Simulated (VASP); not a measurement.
# Ta4N3 (a cell with a defect) in VASP: relaxation of cell and atoms with LDA

Aim: the relaxation of cell and atoms of Ta4N3 (a cell with a defect) with LDA.

All numbers are computed with VASP 6.6.1; they aren't measurements. Logs are shortened: lines on timing, memory, paths and dates and some standing lists are left out, and cuts for length are marked.

## Step 1: Starting point

The cell holds a defect, 7 atoms: a = 4.400 Å, b = 4.400 Å, c = 4.400 Å, α = 90.00°, β = 90.00°, γ = 90.00°.

The cell was built by a generator and needn't be a form met in nature.

## Step 2: Relaxation of cell and atoms, LDA

Contents of INCAR:

```
SYSTEM = Ta4N3
PREC = Accurate
ENCUT = 600
EDIFF = 1E-6
ISMEAR = 1
SIGMA = 0.2
LREAL = .FALSE.
LASPH = .TRUE.
NELM = 80
ALGO = Normal
ISIF = 3
LWAVE = .FALSE.
LCHARG = .FALSE.
IBRION = 2
NSW = 40
EDIFFG = -0.01
KPAR = 4
```

Contents of KPOINTS:

```
Automatic mesh
0
G
  10 10 10
  0 0 0
```

Contents of POSCAR:

```
Ta4N3
1.0
    4.4000000000      0.0000000000      0.0000000000
    0.0000000000      4.4000000000      0.0000000000
    0.0000000000      0.0000000000      4.4000000000
Ta N
4 3
Direct
    0.0000000000      0.0000000000      0.0000000000
    0.0000000000      0.5000000000      0.5000000000
    0.5000000000      0.0000000000      0.5000000000
    0.5000000000      0.5000000000      0.0000000000
    0.5000000000      0.0000000000      0.0000000000
    0.0000000000      0.5000000000      0.0000000000
    0.0000000000      0.0000000000      0.5000000000
```

Potentials or basis: VASP PAW LDA potentials, release 64 (Ta_pv, N).

Run with:

```bash
> cat potpaw_LDA.64/Ta_pv/POTCAR potpaw_LDA.64/N/POTCAR > POTCAR
> mpirun -np 4 vasp_std > vasp.out
```

OUTCAR:

```text
SYSTEM = Ta4N3
   PREC = Accurate
   ENCUT = 600
   EDIFF = 1E-6
   ISMEAR = 1
   LREAL = .FALSE.
   LASPH = .TRUE.
   NELM = 80
   ISIF = 3
   IBRION = 2
   NSW = 40
   EDIFFG = -0.01

 ion  position               nearest neighbor table
   1  0.000  0.000  0.000-   5 2.20   6 2.20   7 2.20   7 2.20   6 2.20   5 2.20   2 3.11   3 3.11
                             2 3.11   2 3.11   4 3.11   3 3.11   2 3.11   3 3.11   4 3.11   4 3.11
   2  0.000  0.500  0.500-   6 2.20   7 2.20   6 2.20   7 2.20   3 3.11   1 3.11   4 3.11   4 3.11
                             1 3.11   3 3.11   1 3.11   1 3.11   3 3.11   4 3.11   4 3.11   3 3.11
   3  0.500  0.000  0.500-   5 2.20   7 2.20   5 2.20   7 2.20   2 3.11   1 3.11   4 3.11   4 3.11
                             2 3.11   4 3.11   4 3.11   1 3.11   2 3.11   1 3.11   1 3.11   2 3.11
   4  0.500  0.500  0.000-   5 2.20   6 2.20   5 2.20   6 2.20   2 3.11   2 3.11   3 3.11   1 3.11
                             3 3.11   3 3.11   3 3.11   1 3.11   2 3.11   1 3.11   2 3.11   1 3.11
   5  0.500  0.000  0.000-   1 2.20   3 2.20   4 2.20   3 2.20   4 2.20   1 2.20
   6  0.000  0.500  0.000-   1 2.20   2 2.20   4 2.20   2 2.20   1 2.20   4 2.20
   7  0.000  0.000  0.500-   1 2.20   2 2.20   3 2.20   1 2.20   2 2.20   3 2.20

  LATTYP: Found a simple cubic cell.
 ALAT       =     4.4000000000

  Lattice vectors:

 A1 = (   4.4000000000,   0.0000000000,   0.0000000000)
 A2 = (   0.0000000000,   4.4000000000,   0.0000000000)
 A3 = (   0.0000000000,   0.0000000000,   4.4000000000)

Analysis of symmetry for initial positions (statically):
=====================================================================
 Subroutine PRICEL returns:
 Original cell was already a primitive cell.

 Routine SETGRP: Setting up the symmetry group for a
 simple cubic supercell.

 Subroutine GETGRP returns: Found 48 space group operations
 (whereof 48 operations were pure point group operations)
 out of a pool of 48 trial point group operations.

The static configuration has the point symmetry O_h .

Analysis of symmetry for dynamics (positions and initial velocities):
=====================================================================
 Subroutine PRICEL returns:
 Original cell was already a primitive cell.

 Routine SETGRP: Setting up the symmetry group for a
 simple cubic supercell.

 Subroutine GETGRP returns: Found 48 space group operations
 (whereof 48 operations were pure point group operations)
 out of a pool of 48 trial point group operations.

The dynamic configuration has the point symmetry O_h .

 Subroutine INISYM returns: Found 48 space group operations
 (whereof 48 operations are pure point group operations),
 and found     1 'primitive' translations

----------------------------------------------------------------------------------------

                                     Primitive cell

  volume of cell :      85.1840

  direct lattice vectors                    reciprocal lattice vectors
     4.400000000  0.000000000  0.000000000     0.227272727  0.000000000  0.000000000
     0.000000000  4.400000000  0.000000000     0.000000000  0.227272727  0.000000000
     0.000000000  0.000000000  4.400000000     0.000000000  0.000000000  0.227272727

  length of vectors
     4.400000000  4.400000000  4.400000000     0.227272727  0.227272727  0.227272727

  position of ions in fractional coordinates (direct lattice)
     0.000000000  0.000000000  0.000000000
     0.000000000  0.500000000  0.500000000
     0.500000000  0.000000000  0.500000000
     0.500000000  0.500000000  0.000000000
     0.500000000  0.000000000  0.000000000
     0.000000000  0.500000000  0.000000000
     0.000000000  0.000000000  0.500000000

  ion indices of the primitive-cell ions
   primitive index   ion index
                 1           1
                 2           2
                 3           3
                 4           4
                 5           5
                 6           6
                 7           7

----------------------------------------------------------------------------------------

 KPOINTS: Automatic mesh

Automatic generation of k-mesh.
 Grid dimensions read from file:
 generate k-points for:   10   10   10

 Generating k-lattice:

  Cartesian coordinates                     Fractional coordinates (reciprocal lattice)
     0.022727273  0.000000000  0.000000000     0.100000000  0.000000000  0.000000000
     0.000000000  0.022727273  0.000000000     0.000000000  0.100000000  0.000000000
     0.000000000  0.000000000  0.022727273     0.000000000  0.000000000  0.100000000

  Length of vectors
     0.022727273  0.022727273  0.022727273

  Shift w.r.t. Gamma in fractional coordinates (k-lattice)
     0.000000000  0.000000000  0.000000000

 Subroutine IBZKPT returns following result:
 ===========================================

 Found     56 irreducible k-points:

 Following reciprocal coordinates:
            Coordinates               Weight
  0.000000  0.000000  0.000000      1.000000
  0.100000  0.000000  0.000000      6.000000
  0.200000  0.000000  0.000000      6.000000
  0.300000  0.000000  0.000000      6.000000
  0.400000  0.000000  0.000000      6.000000
  0.500000  0.000000  0.000000      3.000000
[... 16 lines left out ...]
  0.200000  0.100000  0.100000     24.000000
  0.300000  0.100000  0.100000     24.000000
 [... further k-points ...]
   k-points           NKPTS =     56   k-points in BZ     NKDIM =     56   number of bands    NBANDS=     35
   number of dos      NEDOS =    301   number of ions     NIONS =      7
   total plane-waves  NPLWV =  46656
   dimension x,y,z NGX =    36 NGY =   36 NGZ =   36
   dimension x,y,z NGXF=    72 NGYF=   72 NGZF=   72
   ions per type =               4   3
   NGX,Y,Z   is equivalent  to a cutoff of  13.60, 13.60, 13.60 a.u.
   NGXF,Y,Z  is equivalent  to a cutoff of  27.20, 27.20, 27.20 a.u.
 SYSTEM =  Ta4N3
   PREC   = accura    normal or accurate (medium, high low for compatibility)
   ISTART =      0    job   : 0-new  1-cont  2-samecut
   ICHARG =      2    charge: 1-file 2-atom 10-const
   ISPIN  =      1    spin polarized calculation?
   LNONCOLLINEAR =      F non collinear calculations
   LSORBIT =      F    spin-orbit coupling
   LASPH  =      T    aspherical Exc in radial PAW
   ENCUT  =  600.0 eV  44.10 Ry    6.64 a.u.   8.79  8.79  8.79*2*pi/ulx,y,z
   NELM   =     80;   NELMIN=  2; NELMDL= -5     # of ELM steps
   EDIFF  = 0.1E-05   stopping-criterion for ELM
   LREAL  =      F    real-space projection
   EDIFFG = -.1E-01   stopping-criterion for IOM
   NSW    =     40    number of steps for IOM
   IBRION =      2    ionic relax: 0-MD 1-quasi-New 2-CG
   NFREE  =      1    steps in history (QN), initial steepest desc. (CG)
   ISIF   =      3    stress and relaxation
   ISYM   =      2    0-nonsym 1-usesym 2-fastsym
   POTIM  = 0.5000    time-step for ionic-motion
   TEBEG  =    0.0;   TEEND  =   0.0 temperature during run
   PSTRESS=    0.0 pullay stress
   NELECT =      59.0000    total number of electrons
   NUPDOWN=      -1.0000    fix difference up-down
   EMIN   =  10.00;   EMAX   =-10.00  energy-range for DOS
   EFERMI =   0.00;   METHOD = LEGACY
   ISMEAR =     1;   SIGMA  =   0.20  broadening in eV -4-tet -1-fermi 0-gaus
   EFERMI_NEDOS =   21; number of points for ismear=-14 and -15
   IALGO  =     38    algorithm
   IMIX   =      4    mixing-type and parameters
     AMIX     =   0.40;   BMIX     =  1.00
     AMIX_MAG =   1.60;   BMIX_MAG =  1.00
  volume/ion in A,a.u.               =      12.17        82.12
  Fermi-wavevector in a.u.,A,eV,Ry     =   1.448459  2.737190 28.545472  2.098033
  Thomas-Fermi vector in A             =   2.566297
   LORBIT       =      0    0 simple, 1 ext, 2 COOP (PROOUT), +10 PAW based schemes
   GGA     = CA    functional components
   LHFCALC =     F    Hartree Fock is set to
   AEXX    =    0.0000 exact exchange contribution
   IVDW    =     0    specifies the selected vdW correction
   LEPSILON=     F    determine dielectric tensor
   LRPA    =     F    only Hartree local field effects (RPA)
 conjugate gradient relaxation of ions
 non-spin polarized calculation
 Methfessel and Paxton  Order N= 1 SIGMA  =   0.20
  energy-cutoff  :      600.00
  volume of cell :       85.18
 maximum number of plane-waves:      2897
 NGX is ok and might be reduce to    36
   NGX = 17   NGY = 17   NGZ = 17

--------------------------------------- Ionic step        1  -------------------------------------------

 number of electron      59.0000024 magnetization

 Free energy of the ion-electron system (eV)
  ---------------------------------------------------
  ext. energy  EPLUGINS =         0.00000000
  ---------------------------------------------------
  free energy    TOTEN  =       -86.11985127 eV

  energy without entropy =      -86.10997348  energy(sigma->0) =      -86.11655867

------------------------ aborting loop because EDIFF is reached ----------------------------------------

  FORCE on cell =-STRESS in cart. coord.  units (eV):
  Direction    XX          YY          ZZ          XY          YZ          ZX
  --------------------------------------------------------------------------------------
  -------------------------------------------------------------------------------------
  Total       -9.5712400     -9.5712400     -9.5712400      0.0000000      0.0000000     -0.0000000
  in kB     -180.0200004   -180.0200004   -180.0200004      0.0000000      0.0000000     -0.0000000
  external PRESSURE =    -180.0200004 kB  Pullay stress =       0.0000000 kB
[... 26 lines left out ...]
  energy  without entropy=      -86.1099734771  energy(sigma->0) =      -86.11655867

--------------------------------------- Ionic step        2  -------------------------------------------

 number of electron      59.0000001 magnetization

 E-fermi :  10.0023     XC(G=0): -14.3507

 val. band max:        9.9978036348   @ k =   0.3000   0.2000   0.2000
 cond. band min:      10.0031008088   @ k =   0.3000   0.2000   0.2000
 fundamental gap:      0.0052971740
 Fermi energy:        10.0023224300

 k-point     1 :       0.0000    0.0000    0.0000
  band No.  band energies     occupation
      1     -26.0139      2.00000
      2     -26.0139      2.00000
      3     -26.0139      2.00000
      4     -24.8366      2.00000
      5     -24.8366      2.00000
      6     -24.8366      2.00000
[... 901 lines left out ...]
     34      12.9964     -0.00000
     35      13.4657     -0.00000

 [... further k-points ...]

------------------------ aborting loop because EDIFF is reached ----------------------------------------

  FORCE on cell =-STRESS in cart. coord.  units (eV):
  Direction    XX          YY          ZZ          XY          YZ          ZX
  --------------------------------------------------------------------------------------
  -------------------------------------------------------------------------------------
  Total       30.2161777     30.2161777     30.2161777     -0.0000000      0.0000000     -0.0000000
  in kB      697.4290640    697.4290640    697.4290640     -0.0000000      0.0000000     -0.0000000
  external PRESSURE =     697.4290640 kB  Pullay stress =       0.0000000 kB
[... 190 lines left out ...]
  energy  without entropy=      -86.3989435780  energy(sigma->0) =      -86.40481804

--------------------------------------- Ionic step        7  -------------------------------------------

 number of electron      58.9999984 magnetization

 Free energy of the ion-electron system (eV)
  ---------------------------------------------------
  ext. energy  EPLUGINS =         0.00000000
  ---------------------------------------------------
  free energy    TOTEN  =       -86.40784276 eV

  energy without entropy =      -86.39905003  energy(sigma->0) =      -86.40491185

 E-fermi :   8.3971     XC(G=0): -13.5525

 val. band max:        8.3917186791   @ k =   0.3000   0.2000   0.2000
 cond. band min:       8.4028154401   @ k =   0.4000   0.4000   0.0000
 fundamental gap:      0.0110967610
 Fermi energy:         8.3971091524

 k-point     1 :       0.0000    0.0000    0.0000
  band No.  band energies     occupation
      1     -27.5323      2.00000
      2     -27.5323      2.00000
      3     -27.5323      2.00000
      4     -26.6190      2.00000
      5     -26.6190      2.00000
      6     -26.6190      2.00000
[... 901 lines left out ...]
     34      10.8734     -0.00000
     35      11.2742     -0.00000

 [... further k-points ...]

------------------------ aborting loop because EDIFF is reached ----------------------------------------

  FORCE on cell =-STRESS in cart. coord.  units (eV):
  Direction    XX          YY          ZZ          XY          YZ          ZX
  --------------------------------------------------------------------------------------
  -------------------------------------------------------------------------------------
  Total       -0.0104267     -0.0104267     -0.0104267      0.0000000     -0.0000000      0.0000000
  in kB       -0.2079901     -0.2079901     -0.2079901      0.0000000     -0.0000000      0.0000000
  external PRESSURE =      -0.2079901 kB  Pullay stress =       0.0000000 kB
[... 22 lines left out ...]
  FREE ENERGIE OF THE ION-ELECTRON SYSTEM (eV)
  ---------------------------------------------------
  free  energy   TOTEN  =       -86.4078427614 eV

  energy  without entropy=      -86.3990500319  energy(sigma->0) =      -86.40491185

 reached required accuracy - stopping structural energy minimisation
```

It took 1.8 min on 4 MPI ranks of Intel Xeon 6975P-C (Granite Rapids), shared host; peak memory 0.29 GiB.

What came out:

```yaml
Free_energy: -86.4078 eV
Relaxed_volume: 11.47 Å³/atom
Relaxed_cell: a = 4.315 Å, b = 4.315 Å, c = 4.315 Å, α = 90.00°, β = 90.00°, γ = 90.00°
Space_group_after_relaxing_to_0.05_Å: Pm-3m (No. 221)
Energy_gained_by_relaxing: 41.1 meV/atom
Ionic_steps: 7
Pressure_after_relaxing: 0.0 GPa
Band_gap_on_the_k_mesh: none (metal or under the smearing width)
```

The path:
| step | energy change (eV) | largest force (eV/Å) | pressure (GPa) | volume (Å³) |
| --- | --- | --- | --- | --- |
| 1 | 0.0000 | 0.0000 | -18.00 | 85.18 |
| 2 | 1.7979 | 0.0000 | 69.74 | 69.41 |
| 3 | -0.2871 | 0.0000 | -1.14 | 80.58 |
| 4 | -0.2880 | 0.0000 | -0.19 | 80.37 |
| 5 | -0.2880 | 0.0000 | 0.18 | 80.27 |
| 6 | -0.2879 | 0.0000 | -0.31 | 80.40 |
| 7 | -0.2880 | 0.0000 | -0.02 | 80.32 |

Final structure:
```cif
data_structure
_symmetry_space_group_name_H-M 'P 1'
_symmetry_Int_Tables_number 1
_cell_length_a 4.3146
_cell_length_b 4.3146
_cell_length_c 4.3146
_cell_angle_alpha 90.000
_cell_angle_beta 90.000
_cell_angle_gamma 90.000
_cell_volume 80.32
loop_
_atom_site_label
_atom_site_type_symbol
_atom_site_fract_x
_atom_site_fract_y
_atom_site_fract_z
_atom_site_occupancy
Ta1 Ta 0.00000 0.00000 0.00000 1
Ta2 Ta 0.00000 0.50000 0.50000 1
Ta3 Ta 0.50000 0.00000 0.50000 1
Ta4 Ta 0.50000 0.50000 0.00000 1
N1 N 0.50000 0.00000 0.00000 1
N2 N 0.00000 0.50000 0.00000 1
N3 N 0.00000 0.00000 0.50000 1
```

The run has no spin-orbit coupling, so splittings on Ta are missing.
